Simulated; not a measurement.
SiC, h-MgO type (it has left that coordination) at its r2SCAN geometry, run in a PAW code at 2 levels of theory. The cell comes from a prototype generator: it can be a known phase or a hypothetical one. Spin polarisation is off.

The r2SCAN input:
```yaml
crystal:
  lattice:
    - [3.1373359322, 0.0, 0.0]
    - [-1.5686679661, 2.7170126175, 0.0]
    - [0.0, 0.0, 4.9327143521]
  atoms:
    - { symbol: Si, position: [0.3333333333, 0.6666666667, 0.25] }
    - { symbol: Si, position: [0.6666666667, 0.3333333333, 0.75] }
    - { symbol: C, position: [0.6666666667, 0.3333333333, 0.25] }
    - { symbol: C, position: [0.3333333333, 0.6666666667, 0.75] }
kpoints:
  mp_grid: { grid: [12, 12, 6] }
  band_path:
    path:
      - [0.0, 0.0, 0.0]
      - [0.5, 0.0, 0.0]
      - [0.3333333333, 0.3333333333, 0.0]
      - [0.0, 0.0, 0.5]
      - [0.5, 0.0, 0.5]
      - [0.3333333333, 0.3333333333, 0.5]
    npoints: 1
hamiltonian:
  xc: r2scan
scf:
  occupations: { method: fermi_dirac, width: 0.02 }
  n_extra_bands: 5
output:
  forces: true
  stress: true
  eigenvalues: true
```

Main results, then, where recorded, the levels near the gap in eV from the Fermi energy (columns number the bands from 0), one row a point of the path (Γ, M, K, A, L, H):
```
Crystal: 4 atoms, lattice volume = 42.047 Å³
Symmetry: 24 space group operations
Space group: P63/mmc (ITA 194)
```
```
Basis set: ecut = 500 eV, 1085 PW (Γ)
k-points: 76 of 864
SCF converged after 6 iterations
Free energy (F): -1780.710528 eV
Internal energy: -1780.710489 eV  (E = F + TS)
E sigma→0 (E₀):  -1780.710508 eV
Entropy (-TS):   -0.000040 eV (-0.010 meV/atom)
Fermi energy:    11.749808 eV
--- Stress (GPa, compression-positive) ---
       -0.021109       0.000000       0.000000
        0.000000      -0.021109       0.000000
        0.000000       0.000000       0.002363
  P = ⅓ Tr σ = -0.0133 GPa (-0.133 kbar)
```
```tsv
band_4	band_5	band_6	band_7	band_8	band_9	band_10
-4.781	-3.443	-3.443	-0.044	1.825	3.910	4.186
-6.933	-6.650	-4.624	-4.406	0.066	3.319	4.276
-9.358	-7.055	-5.461	-5.461	1.897	5.852	6.075
-4.157	-4.157	-4.157	-4.157	3.205	3.205	4.789
-5.780	-5.780	-3.295	-3.295	1.543	1.543	1.933
-8.645	-8.645	-2.479	-2.479	1.563	1.563	5.254
```

With r2SCAN the valence top lies at Γ and the conduction bottom at M, 0.11 eV higher; the smallest vertical gap, at Γ, is 1.87 eV.

Problem. Another run on the same cell gave
```
Basis set: ecut = 420 eV, 833 PW (Γ)
k-points: 21 of 144
hybrid outer 1: dexx = +7.394e-3 eV, tail = 1.90e-5 eV
hybrid outer 2: dexx = +3.860e-7 eV, tail = 6.37e-9 eV, Δε = 2.53e-3 eV
hybrid SCF converged: 2 outer / 8 inner (+7 warm-up)
Free energy (F): -1773.628712 eV
Fermi energy:    11.614258 eV
--- Stress (GPa, compression-positive) ---
       -1.021057       0.000000       0.000000
        0.000000      -1.021057       0.000000
        0.000000       0.000000      -1.485127
  P = ⅓ Tr σ = -1.1757 GPa (-11.757 kbar)
```
```tsv
band_4	band_5	band_6	band_7	band_8	band_9	band_10
-5.210	-3.821	-3.821	-0.264	2.164	4.296	4.535
-7.454	-7.182	-5.084	-4.780	0.286	3.680	4.540
-10.098	-7.643	-5.891	-5.891	1.995	6.165	6.522
-4.565	-4.565	-4.565	-4.565	3.556	3.556	5.171
-6.281	-6.281	-3.604	-3.604	1.793	1.793	2.150
-9.308	-9.308	-2.776	-2.776	1.842	1.842	5.463
```
Which level of theory and mesh gave it?

Solution. It is HSE06, judged by the exchange loop and the size of the gap (a near hybrid could fit too), on 6×6×4; the blocks that differ from the first input, but for the band path:
```yaml
kpoints:
  mp_grid: { grid: [6, 6, 4] }
hamiltonian:
  xc: hse06
```
The HSE06 gap is indirect, 0.55 eV (Γ to M), below the direct gap of 2.43 eV at Γ. The mean pressure at these positions is -1.2 GPa, compression counted positive. (The program warns that its thresholds are loose for a hybrid's stress.)

The hybrids run on coarser meshes, which limits their stresses and small splittings of levels.

Totals of different functionals can't be compared.

The meshes of the hybrids are coarse, so their gaps aren't converged to the digits shown.

Time and hardware: 5 timed runs behind this (inputs of 4 atoms) took 8.6 s to 2.9 min of wall time each (median 76 s), on 2 threads (processor not recorded). Of these: r2SCAN single point, 13 s; r2SCAN relaxation, 76 s; HSE06 single point, 2.9 min. Launch command: `dft run input.yaml --threads 2 --pin off --max-ram 2211MiB --backend cpu --events-out ev --progress --plain --runs-dir out`. This isn't a like-for-like benchmark. The program was a development build.
